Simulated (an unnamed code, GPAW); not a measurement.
PbCl$_{2}$: PBE in single-zeta orbitals, run from Python

These are simulated results from GPAW 26.7.0, not measurements. The cell was built from a prototype and was relaxed with r2SCAN in plane waves (unnamed code). It may be hypothetical. It is a single sheet, repeated along a and b, with vacuum along c. All runs are without spin polarisation.

The sheet's in-plane cell has a = 4.130 Å, b = 4.130 Å (γ = 120.0°), and its outermost atoms lie 3.40 Å apart along the normal. Around Pb lie 6 Cl at 2.93 Å; around Cl lie 3 Pb at 2.93 Å.

The basis is minimal: single zeta, one radial function for each shell that the log's basis lists. It describes the filled bands fairly and the empty ones poorly.

run.py reads:

```python
import json
from ase import Atoms
from gpaw import GPAW, PW, FermiDirac

atoms = Atoms(['Pb', 'Cl', 'Cl'],
              cell=[[4.130405, 0.0, 0.0], [-2.065203, 3.577036, 0.0], [0.0, 0.0, 30.182704]],
              scaled_positions=[[0.333333, 0.666667, 0.298184], [0.666667, 0.333333, 0.354585], [0.666667, 0.333333, 0.241783]],
              pbc=True)
calc = GPAW(mode='lcao', basis='sz(dzp)', h=0.2, xc='PBE', kpts={'size': (6, 6, 1), 'gamma': True},
            occupations=FermiDirac(0.02), maxiter=100, legacy_gpaw=True, txt='gpaw.txt')
atoms.calc = calc
res = {'energy': atoms.get_potential_energy(force_consistent=True)}
res['electrons'] = calc.get_number_of_electrons()
res['k'] = calc.get_ibz_k_points().tolist()
res['levels'] = [calc.get_eigenvalues(kpt=i).tolist() for i in range(len(res['k']))]
points = [[0.0, 0.0, 0.0], [0.5, 0.0, 0.0], [0.333333, 0.333333, 0.0], [0.0, 0.5, 0.0]]
bands = calc.fixed_density(kpts=points, symmetry='off', txt='bands.txt')
res['points'] = [bands.get_eigenvalues(kpt=i).tolist() for i in range(len(points))]
json.dump(res, open('results.json', 'w'))
print('free energy (eV):', round(res['energy'], 5))
```

Command: `python run.py`.

The log gpaw.txt, trimmed of paths, versions and times, then the last line on the terminal. An iter line gives the energy in eV and the logarithms of the changes of orbitals (plane waves alone) and density (c: converged):

```
___ ___ ___ _ _ _
 |   |   |_  | | | |

 | | | | | . | | | |

 |__ |  _|___|_____|  26.7.0
 |___|_|

Input parameters:
  basis: sz(dzp)
  h: 0.2
  kpts: {gamma: True,
         size: (6, 6, 1)}
  maxiter: 100
  mode: lcao
  occupations: {fixmagmom: False,
                name: fermi-dirac,
                width: 0.02}
  xc: PBE

System changes: positions, numbers, cell, pbc, initial_charges, initial_magmoms

Initialize ...

species:
  Pb:
    name:    Lead
    Z:       82.0
    valence: 14
    core:    68
    charge:  0.0  # [|e|]
    compensation charges:
      type: gauss
      rc: 0.38  # [Å]
      lmax: 2
    cutoffs:
      filter: 2.36  # [Å]
      core: 2.43  # [Å]
    projectors
    | kind |    occ | energy [eV] | rcut [Å] |

    |------|--------|-------------|----------|

    |   6s |  2.000 |     -11.969 |    1.259 |

    |   6p |  2.000 |      -3.506 |    1.275 |

    |   5d | 10.000 |     -21.211 |    1.217 |

    |    s |        |      15.243 |    1.259 |

    |    p |        |      23.705 |    1.275 |

    |    d |        |       6.001 |    1.217 |

    LCAO basis set for Pb:
      Name: sz(dzp)
      Number of radial functions: 3
      Number of spherical harmonics: 9
        l=0, rc=6.8438 Bohr: 6s-sz confined orbital
        l=1, rc=9.8125 Bohr: 6p-sz confined orbital
        l=2, rc=4.5156 Bohr: 5d-sz confined orbital
      Number of RI-basis functions 0

  Cl:
    name:    Chlorine
    Z:       17.0
    valence: 7
    core:    10
    charge:  0.0  # [|e|]
    compensation charges:
      type: gauss
      rc: 0.25  # [Å]
      lmax: 2
    cutoffs:
      filter: 1.40  # [Å]
      core: 1.49  # [Å]
    projectors
    | kind |    occ | energy [eV] | rcut [Å] |

    |------|--------|-------------|----------|

    |   3s |  2.000 |     -20.689 |    0.794 |

    |   3p |  5.000 |      -8.594 |    0.794 |

    |    s |        |       6.523 |    0.794 |

    |    p |        |      18.617 |    0.794 |

    |    d |        |       0.000 |    0.794 |

    LCAO basis set for Cl:
      Name: sz(dzp)
      Number of radial functions: 2
      Number of spherical harmonics: 4
        l=0, rc=5.1719 Bohr: 3s-sz confined orbital
        l=1, rc=6.2656 Bohr: 3p-sz confined orbital
      Number of RI-basis functions 0

Reference energy: -592384.362156  # eV

Spin-paired calculation

Convergence criteria:
 Maximum [total energy] change in last 3 cyles: 0.0005 eV / valence electron
 Maximum integral of absolute [dens]ity change: 0.0001 electrons / valence electron
 Maximum integral of absolute [eigenst]ate change: 4e-08 eV^2 / valence electron
 Maximum number of scf [iter]ations: 100
 (Square brackets indicate name in SCF output, whereas a 'c' in
 the SCF output indicates the quantity has converged.)

Symmetries present (total): 1

  ( 1  0  0)
  ( 0  1  0)
  ( 0  0  1)

36 k-points: 6 x 6 x 1 Monkhorst-Pack grid + [1/12,1/12,0.000000]
20 k-points in the irreducible part of the Brillouin zone
       k-points in crystal coordinates                weights
   0:     0.00000000    0.00000000    0.00000000          1/36
   1:     0.00000000    0.16666667    0.00000000          2/36
   2:     0.00000000    0.33333333    0.00000000          2/36
   3:     0.00000000    0.50000000    0.00000000          1/36
   4:     0.16666667   -0.33333333    0.00000000          2/36
   5:     0.16666667   -0.16666667    0.00000000          2/36
   6:     0.16666667    0.00000000    0.00000000          2/36
   7:     0.16666667    0.16666667    0.00000000          2/36
   8:     0.16666667    0.33333333    0.00000000          2/36
   9:     0.16666667    0.50000000    0.00000000          2/36
          ...
  19:     0.50000000    0.50000000    0.00000000          1/36

Wave functions: LCAO
  Diagonalizer: Serial LAPACK
  Atomic Correction: dense with blas
  Data-type: complex

Occupation numbers: Fermi-Dirac:
  width: 0.0200  # eV

Eigensolver
   LCAO using direct dense diagonalizer

Densities:
  Coarse grid: 16*16*152 grid
  Fine grid: 32*32*304 grid
  Total Charge: 0.000000

Density mixing:
  Method: separate
  Backend: msr1
  Linear mixing parameter: 0.05
  old densities: 10
  Width of damping distribution: 1.1
  Damping of long wavelength oscillations: 20

Hamiltonian:
  XC and Coulomb potentials evaluated on a 32*32*304 grid
  Using the PBE Exchange-Correlation functional
  Interpolation: tri-quintic (5. degree polynomial)
  Poisson solver: FastPoissonSolver using
    Stencil: 8*3+1=25 point O(h^6) finite-difference Laplacian
    FFT axes: [np.int64(0), np.int64(1), np.int64(2)]
    FST axes: []

XC parameters: PBE with 2 nearest neighbor stencil

Total number of cores used: 1

Number of atoms: 3
Number of atomic orbitals: 17
Number of bands in calculation: 17
Number of valence electrons: 28
Bands to converge: occupied
Positions:
   0 Pb    -0.000002    2.384692    8.999999    ( 0.0000,  0.0000,  0.0000)
   1 Cl     2.065204    1.192344   10.702334    ( 0.0000,  0.0000,  0.0000)
   2 Cl     2.065204    1.192344    7.297665    ( 0.0000,  0.0000,  0.0000)

Unit cell:
           periodic     x           y           z      points  spacing
  1. axis:    yes    4.130405    0.000000    0.000000    16     0.2236
  2. axis:    yes   -2.065203    3.577036    0.000000    16     0.2236
  3. axis:    yes    0.000000    0.000000   30.182704   152     0.1986

  Lengths:   4.130405   4.130406  30.182704
  Angles:   90.000000  90.000000 120.000004

Effective grid spacing dv^(1/3) = 0.2255

iter:   1    -8.502850        c
iter:   2    -8.330592        c -1.23
iter:   3    -7.654016        c -1.27
iter:   4    -7.641200        c -2.05
iter:   5    -7.638291        c -2.26
iter:   6    -7.637998c       c -3.00
iter:   7    -7.637995c       c -3.59
iter:   8    -7.637990c       c -3.86
iter:   9    -7.637990c       c -5.52c

Converged after 9 iterations.

Energy contributions relative to reference atoms: (reference = -592384.362156)

Kinetic:        +76.082594
Potential:      -70.062242
External:        +0.000000
XC:             -14.455281
Entropy (-ST):   -0.000000
Local:           +0.796938
SIC:             +0.000000
--------------------------
Free energy:     -7.637990
Extrapolated:    -7.637990

Showing only first 2 kpts
 Kpt  Band  Eigenvalues  Occupancy
  0    12     -6.10990    2.00000
  0    13     -5.80325    2.00000
  0    14     -2.03592    0.00000
  0    15     -0.42956    0.00000

  1    12     -5.98740    2.00000
  1    13     -5.55075    2.00000
  1    14     -1.37829    0.00000
  1    15     -1.13859    0.00000

Fermi level: -2.77831

Gap: 3.316 eV
Transition (v -> c):
  (s=0, k=14, n=13, [0.33, 0.33, 0.00]) -> (s=0, k=0, n=14, [0.00, 0.00, 0.00])
Direct/indirect transitions are different
Direct gap: 3.523 eV
Transition at: (s=0, k=14, n=13, [0.33, 0.33, 0.00])

free energy (eV): -7.63799
```

The gap in the log is over the mesh alone; results.json adds the listed points. PBE in single-zeta orbitals gives a gap of 3.32 eV. On the same cell, plane-wave PBE (unnamed code, 12×12×1 k points and the special points) gives a gap of 3.48 eV and r2SCAN a gap of 3.78 eV; on shared hosts these took about 23 and 58 core-seconds on the 3-atom cell. Spin-orbit coupling, left out in all these runs, can cut or reorder the gap by tenths of an eV, up to about 1 eV with Pb or Bi.

Spin-orbit coupling is left out; in compounds of Pb, Bi, Tl or Hg it can lower a gap by up to about 1 eV, split its edges or invert the bands.
